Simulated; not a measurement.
The calculation used DFT PBE, scalar-relativistic, plane waves, PAW. All cells share a 420 eV cutoff and Γ-centred k meshes spaced at most about 0.3 Å⁻¹ (about 0.25 or finer for metals, 2π included). No spin polarisation.

Temperature and zero-point effects are left out.

Two relaxed structures of BeCdTe4:

A. Space group P-6m2 (No. 187), hexagonal, a = 7.757 Å, c = 3.659 Å. Be is surrounded by 6 Te at 2.62 Å; around Cd lie 2 Cd at 3.66 Å; Te on a site of symmetry -6m2 has 6 Te at 3.19 Å and 2 Te at 3.66 Å; around Te on a site of symmetry mm2 lie 2 Be at 2.62 Å and 4 Te at 3.19–3.24 Å.

B. Space group P-6m2 (No. 187), hexagonal, a = 3.885 Å, c = 12.395 Å. Be is surrounded by 6 Te at 2.68 Å; around Cd lie 6 Te at 3.01 Å; Te on its first site has 3 Be at 2.68 Å and 1 Te at 2.94 Å; Te on its second site has 3 Cd at 3.01 Å.

Question: Which would you expect to be lower, and how large is the difference?

Answer: B is lower, by 201 meV/atom. A has space group P-6m2 (No. 187), 31.8 Å³/atom and no gap on its mesh; B has space group P-6m2 (No. 187), 27.0 Å³/atom and no gap. Counting Te atoms around Be and Cd (those within 1.25 times the shortest such distance or 1.15 times the sum of covalent radii, 1.27 where that leaves under three; the shortest distance is added where it exceeds 1.18 times the sum of covalent radii), A has Be 6, Cd 15 from 4.3 Å and B has Be 6, Cd 6. B holds Te–Te pairs (shortest 2.94 Å); in A the shortest Te–Te distance is 3.19 Å, near bonding range too. Even the lower one lies +0.09 eV/atom against the reference forms of the elements (uncorrected), so neither is stable at this level. Both come from invented guesses.

No dispersion correction is applied, so the spacing and binding between layers, chains or molecules are poorly described (P-6m2 at 27.0 Å³/atom), and this can change margins and order among such cells. Spin–orbit coupling, which can matter for Te, is left out. Cells relaxed within their symmetry can be saddle points.
